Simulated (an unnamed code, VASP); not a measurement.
One calculation of MoP, two programs

The input INCAR:

```
SYSTEM = MoP
ALGO     = Normal         ! electronic algorithm
EDIFF    = 1E-7           ! SCF threshold, eV
ENCUT    = 520            ! plane-wave cutoff, eV
GGA      = PE             ! functional
ISIF     = 2              ! what is computed and relaxed
ISMEAR   = -1             ! smearing method
LASPH    = .True.         ! aspherical terms in the spheres
LCHARG   = .False.        ! write CHGCAR
LREAL    = .False.        ! projectors in reciprocal space
LWAVE    = .False.        ! write WAVECAR
NBANDS   = 16             ! bands
NELM     = 60             ! most SCF steps
PREC     = Accurate       ! precision mode
SIGMA    = 0.05           ! smearing width, eV
```

The input KPOINTS:

```
k-points
0
Gamma
  8 8 10
  0 0 0
```

POSCAR

```
MoP
1.0
    3.5651053102      0.0000000000      0.0000000000
    0.0000000000      3.5651053102      0.0000000000
    0.0000000000      0.0000000000      2.5748331773
Mo P
1 1
Direct
    0.5000000000      0.5000000000      0.5000000000
    0.0000000000      0.0000000000      0.5000000000
```

input.yaml

```yaml
crystal:
  lattice:
    - [3.5651053102, 0.0, 0.0]
    - [0.0, 3.5651053102, 0.0]
    - [0.0, 0.0, 2.5748331773]
  atoms:
    - { symbol: Mo, position: [0.5, 0.5, 0.5] }
    - { symbol: P, position: [0.0, 0.0, 0.5] }
hamiltonian:
  xc: pbe
  pseudopotentials: { kind: paw }
kpoints:
  mp_grid: { grid: [8, 8, 10] }
scf:
  occupations: { method: fermi_dirac, width: 0.05 }
output:
  forces: true
  stress: true
  eigenvalues: true
```

Change from the starting cell: volume scaled by 1.04.

Alike in both runs: task single point; functional PBE; k mesh 8 × 8 × 10; occupations fermi-dirac, width 0.05 eV; no spin polarisation.

|  | VASP | unnamed code |
| --- | --- | --- |
| version | VASP 6.6.1 | unnamed code |
| potentials or method | VASP PAW PBE potentials, release 64 (Mo_sv, P) | unnamed-code PAW |
| plane-wave cutoff (eV) | 520 | 420 |
| valence electrons in the cell | 19 | 19 |

VASP gave:

```
gap on the k mesh at the Fermi level (eV)       : none
pressure (GPa)                                  : -6.2
largest component of the traceless stress (GPa) : 0.50
```

Task: Which values does the unnamed code return?

Result: gap on the k mesh at the Fermi level (eV): none; pressure (GPa): -6.3; largest component of the traceless stress (GPa): 0.48.

A gap of «none» marks a metal or a gap that the smearing closes. The functional is the same, so the differences come from potentials, cutoffs and numerics.

Run times:

|  | VASP | unnamed code |
| --- | --- | --- |
| wall time | not given | 1.5 s |
| run on | 1 core | 1 thread |
| processor | Intel Xeon 6975P-C (Granite Rapids) | Intel Xeon at 2.3 GHz |
| launch command | `mpirun -np 1 vasp_std > vasp.out` | `dft run input.yaml --threads 1 --pin off --max-ram 3584MiB --backend cpu --events-out ev --progress --plain --runs-dir out` |

Each run was timed once on a host shared with other jobs, which can slow it. A time includes anything else that the run computed. The unnamed code was a development build. These times show the scale of the cost.
